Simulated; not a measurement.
# NaSiPt₃, a cell with some sites substituted

```xyz
10
Lattice="2.7818 4.7900 0.0187 -2.8725 4.8424 0.0230 -0.0042 0.0239 5.8025" Properties=species:S:1:pos:R:3 pbc="T T T"
Si    0.0779    3.2482    3.0031
Si   -0.2392    6.2372    2.9944
Pt    0.1513    5.0005    1.5251
Pt   -1.4080    7.1059    1.2360
Pt   -1.3610    2.6162    1.4215
Pt   -1.2968    2.4233    4.2934
Pt   -1.2744    7.1306    4.3845
Pt   -0.0641    4.9326    4.5840
Na   -2.8072    4.8198    0.1924
Na   -0.1141    9.4149    2.8586
```

Level: PBE, no spin polarisation; 420 eV; 4×4×3 (shifted by 0, 0.5, 0 steps) mesh; fermi-dirac occupations (width 0.1 eV); the program, fixed geometry.

Q: Metal or insulator?

A: It is a metal, with about 2.7 states/eV a cell as the mean within 0.25 eV of the Fermi level, mostly Pt d (46 %), Si p (17 %) and Pt s (17 %).

Q: Where is the largest force?

A: The largest is on Pt7: 10.73 eV/Å, components (-5.74, 5.86, 6.91). It makes 174° with the line to a nearest neighbour, Si2 at 1.95 Å, pointing away from it.

Q: What is the formation energy?

A: 0.01 eV an atom against the elements' usual phases (free molecules for gases, crystals otherwise, with no correction for O₂ or N₂), too near zero to call. Relaxing would lower it.

Q: What does the stress say?

A: The pressure is 33.3 GPa (compression positive), so with the atoms held at these fractions the cell would first expand; the forces are large, so a full relaxation may end otherwise. The principal stresses 19.3, 32.1, 48.6 GPa differ, so its shape would change too.

Q: Which element gives electrons and which takes them?

A: Bader charges in e: Na +0.80, Si +2.13 to +2.50, Pt -1.32 to -0.77. In the mean Si gives up most and Pt takes most.

Origin: a cell with some sites substituted, so it need not be a known compound. Caveats: the k mesh is coarse if the cell is a metal; atoms or cell far from equilibrium.

The run behind this (10 atoms in its input) took 2.3 min (wall time) on 2 threads (processor not recorded). The program was a development build.
